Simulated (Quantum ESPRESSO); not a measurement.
Here is a Quantum ESPRESSO 7.5 calculation.

File pw.in:

```
&CONTROL
  calculation = 'scf'
  prefix = 'pwscf'
  outdir = './tmp'
  pseudo_dir = './pseudo'
  tprnfor = .true.
  disk_io = 'low'
/
&SYSTEM
  ibrav = 0
  nat = 6
  ntyp = 4
  ecutwfc = 45
  ecutrho = 360
  nbnd = 40
  occupations = 'smearing'
  smearing = 'gaussian'
  degauss = 0.00367493
  nspin = 2
  starting_magnetization(1) = 0.3333
  starting_magnetization(2) = 0
  starting_magnetization(3) = -0.3333
  starting_magnetization(4) = -0
  nosym = .true.
/
&ELECTRONS
  conv_thr = 1.5d-06
  electron_maxstep = 100
  mixing_beta = 0.7
  mixing_ndim = 20
  startingpot = 'file'
  mixing_fixed_ns = 8
/
ATOMIC_SPECIES
Ir1  192.2170 ir_pbe_v1.2.uspp.F.UPF
O1    15.9990 o_pbe_v1.2.uspp.F.UPF
Ir2  192.2170 ir_pbe_v1.2.uspp.F.UPF
O2    15.9990 o_pbe_v1.2.uspp.F.UPF
CELL_PARAMETERS angstrom
   0.0000000000    2.4267206500    2.4267206500
   2.4267206500    0.0000000000    2.4267206500
   4.8534413000    4.8534413000    0.0000000000
ATOMIC_POSITIONS crystal
Ir1    0.0000000000    0.0000000000    0.0000000000
O1     0.2500000000    0.2500000000    0.1250000000
O1     0.7500000000    0.7500000000    0.3750000000
Ir2    0.0000000000    0.0000000000    0.5000000000
O2     0.2500000000    0.2500000000    0.6250000000
O2     0.7500000000    0.7500000000    0.8750000000
K_POINTS automatic
3 3 3 0 0 0
HUBBARD {ortho-atomic}
U Ir1-5d 2.0
U Ir2-5d 2.0
```

File pp_density.in:

```
&INPUTPP
  prefix = 'pwscf'
  outdir = './tmp'
  filplot = 'density.dat'
  plot_num = 0
/
&PLOT
  nfile = 1
  filepp(1) = 'density.dat'
  iflag = 3
  output_format = 6
  fileout = 'density.cube'
/
```

Contents of pp_potential.in:

```
&INPUTPP
  prefix = 'pwscf'
  outdir = './tmp'
  filplot = 'potential.dat'
  plot_num = 11
/
&PLOT
  nfile = 1
  filepp(1) = 'potential.dat'
  iflag = 3
  output_format = 6
  fileout = 'potential.cube'
/
```

Contents of pp_spin.in:

```
&INPUTPP
  prefix = 'pwscf'
  outdir = './tmp'
  filplot = 'spin.dat'
  plot_num = 6
/
&PLOT
  nfile = 1
  filepp(1) = 'spin.dat'
  iflag = 3
  output_format = 6
  fileout = 'spin.cube'
/
```

File start.in:

```
&CONTROL
  calculation = 'scf'
  prefix = 'pwscf'
  outdir = './tmp'
  pseudo_dir = './pseudo'
  disk_io = 'nowf'
/
&SYSTEM
  ibrav = 0
  nat = 6
  ntyp = 4
  ecutwfc = 45
  ecutrho = 360
  nbnd = 40
  occupations = 'smearing'
  smearing = 'gaussian'
  degauss = 0.00367493
  nspin = 2
  starting_magnetization(1) = 0.3333
  starting_magnetization(2) = 0
  starting_magnetization(3) = -0.3333
  starting_magnetization(4) = -0
  nosym = .true.
/
&ELECTRONS
  conv_thr = 1.5d-06
  electron_maxstep = 1
  mixing_beta = 0.7
  mixing_ndim = 20
  scf_must_converge = .false.
/
ATOMIC_SPECIES
Ir1  192.2170 ir_pbe_v1.2.uspp.F.UPF
O1    15.9990 o_pbe_v1.2.uspp.F.UPF
Ir2  192.2170 ir_pbe_v1.2.uspp.F.UPF
O2    15.9990 o_pbe_v1.2.uspp.F.UPF
CELL_PARAMETERS angstrom
   0.0000000000    2.4267206500    2.4267206500
   2.4267206500    0.0000000000    2.4267206500
   4.8534413000    4.8534413000    0.0000000000
ATOMIC_POSITIONS crystal
Ir1    0.0000000000    0.0000000000    0.0000000000
O1     0.2500000000    0.2500000000    0.1250000000
O1     0.7500000000    0.7500000000    0.3750000000
Ir2    0.0000000000    0.0000000000    0.5000000000
O2     0.2500000000    0.2500000000    0.6250000000
O2     0.7500000000    0.7500000000    0.8750000000
K_POINTS automatic
3 3 3 0 0 0
HUBBARD {ortho-atomic}
U Ir1-5d 2.0
U Ir2-5d 2.0
```

File occup.txt:

```
 1.0000  0.0000  0.0000  0.0000  0.0000
 0.0000  1.0000  0.0000  0.0000  0.0000
 0.0000  0.0000  1.0000  0.0000  0.0000
 0.0000  0.0000  0.0000  1.0000  0.0000
 0.0000  0.0000  0.0000  0.0000  1.0000
 0.0000  0.0000  0.0000  0.0000  0.0000
 0.0000  0.0000  0.0000  0.0000  0.0000
 0.0000  0.0000  0.0000  0.0000  0.0000
 0.0000  0.0000  0.0000  0.0000  0.0000
 0.0000  0.0000  0.0000  0.0000  0.0000
 0.0000  0.0000  0.0000  0.0000  0.0000
 0.0000  0.0000  0.0000  0.0000  0.0000
 0.0000  0.0000  0.0000  0.0000  0.0000
 0.0000  0.0000  0.0000  0.0000  0.0000
 0.0000  0.0000  0.0000  0.0000  0.0000
 0.0000  0.0000  0.0000  0.0000  0.0000
 0.0000  0.0000  0.0000  0.0000  0.0000
 0.0000  0.0000  0.0000  0.0000  0.0000
 0.0000  0.0000  0.0000  0.0000  0.0000
 0.0000  0.0000  0.0000  0.0000  0.0000
 0.0000  0.0000  0.0000  0.0000  0.0000
 0.0000  0.0000  0.0000  0.0000  0.0000
 0.0000  0.0000  0.0000  0.0000  0.0000
 0.0000  0.0000  0.0000  0.0000  0.0000
 0.0000  0.0000  0.0000  0.0000  0.0000
 0.0000  0.0000  0.0000  0.0000  0.0000
 0.0000  0.0000  0.0000  0.0000  0.0000
 0.0000  0.0000  0.0000  0.0000  0.0000
 0.0000  0.0000  0.0000  0.0000  0.0000
 0.0000  0.0000  0.0000  0.0000  0.0000
 0.0000  0.0000  0.0000  0.0000  0.0000
 0.0000  0.0000  0.0000  0.0000  0.0000
 0.0000  0.0000  0.0000  0.0000  0.0000
 0.0000  0.0000  0.0000  0.0000  0.0000
 0.0000  0.0000  0.0000  0.0000  0.0000
 1.0000  0.0000  0.0000  0.0000  0.0000
 0.0000  1.0000  0.0000  0.0000  0.0000
 0.0000  0.0000  1.0000  0.0000  0.0000
 0.0000  0.0000  0.0000  1.0000  0.0000
 0.0000  0.0000  0.0000  0.0000  1.0000
 0.0000  0.0000  0.0000  0.0000  0.0000
 0.0000  0.0000  0.0000  0.0000  0.0000
 0.0000  0.0000  0.0000  0.0000  0.0000
 0.0000  0.0000  0.0000  0.0000  0.0000
 0.0000  0.0000  0.0000  0.0000  0.0000
 0.0000  0.0000  0.0000  0.0000  0.0000
 0.0000  0.0000  0.0000  0.0000  0.0000
 0.0000  0.0000  0.0000  0.0000  0.0000
 0.0000  0.0000  0.0000  0.0000  0.0000
 0.0000  0.0000  0.0000  0.0000  0.0000
 0.0000  0.0000  0.0000  0.0000  0.0000
 0.0000  0.0000  0.0000  0.0000  0.0000
 0.0000  0.0000  0.0000  0.0000  0.0000
 0.0000  0.0000  0.0000  0.0000  0.0000
 0.0000  0.0000  0.0000  0.0000  0.0000
 0.0000  0.0000  0.0000  0.0000  0.0000
 0.0000  0.0000  0.0000  0.0000  0.0000
 0.0000  0.0000  0.0000  0.0000  0.0000
 0.0000  0.0000  0.0000  0.0000  0.0000
 0.0000  0.0000  0.0000  0.0000  0.0000
```

Potentials or basis: GBRV 1.5 PBE.

Command:

```bash
$ OMP_NUM_THREADS=1 mpirun -n 2 pw.x -nk 2 -in start.in > start.out
$ cp occup.txt tmp/pwscf.save/occup.txt
$ OMP_NUM_THREADS=1 mpirun -n 2 pw.x -nk 2 -in pw.in > pw.out
$ OMP_NUM_THREADS=1 mpirun -n 1 pp.x -in pp_density.in > pp_density.out
$ OMP_NUM_THREADS=1 mpirun -n 1 pp.x -in pp_potential.in > pp_potential.out
$ OMP_NUM_THREADS=1 mpirun -n 1 pp.x -in pp_spin.in > pp_spin.out
```

Problem. Estimate the absolute moment.

Solution. 0.80 μB per cell.

Problem. Predict the site moments.

Solution. Ir +0.20, -0.20; O +0.03, -0.03 μB.

Problem. Predict the band gap on the k mesh.

Solution. 0.11 eV.

Problem. What does it give for the net moment?

Solution. 0.00 μB per cell.

Eigenvalues of the final occupation matrices:
```
    site  spin  trace               eigenvalues
Ir1 1 5d     1   3.70  0.51 0.62 0.62 0.98 0.98
Ir1 1 5d     2   3.47  0.46 0.46 0.59 0.98 0.98
Ir2 4 5d     1   3.47  0.46 0.46 0.59 0.98 0.98
Ir2 4 5d     2   3.70  0.50 0.62 0.62 0.98 0.98
```

Caveat: the k mesh is coarse (spacing up to 0.75 Å⁻¹), so the values aren't converged; spin-orbit coupling is left out, which moves the levels of the heavy elements; an odd mesh through Γ misses points on the zone boundary, where band edges often lie; the moment fell far below its start of 5 μB, so a state of higher moment may lie lower in energy. The state reached can hang on the start; a lower one may exist.

The PBE+U single point behind this (6 atoms in its input) took 1.7 min of wall time on 2 MPI ranks of Arm Neoverse V2. The host was shared with other jobs.
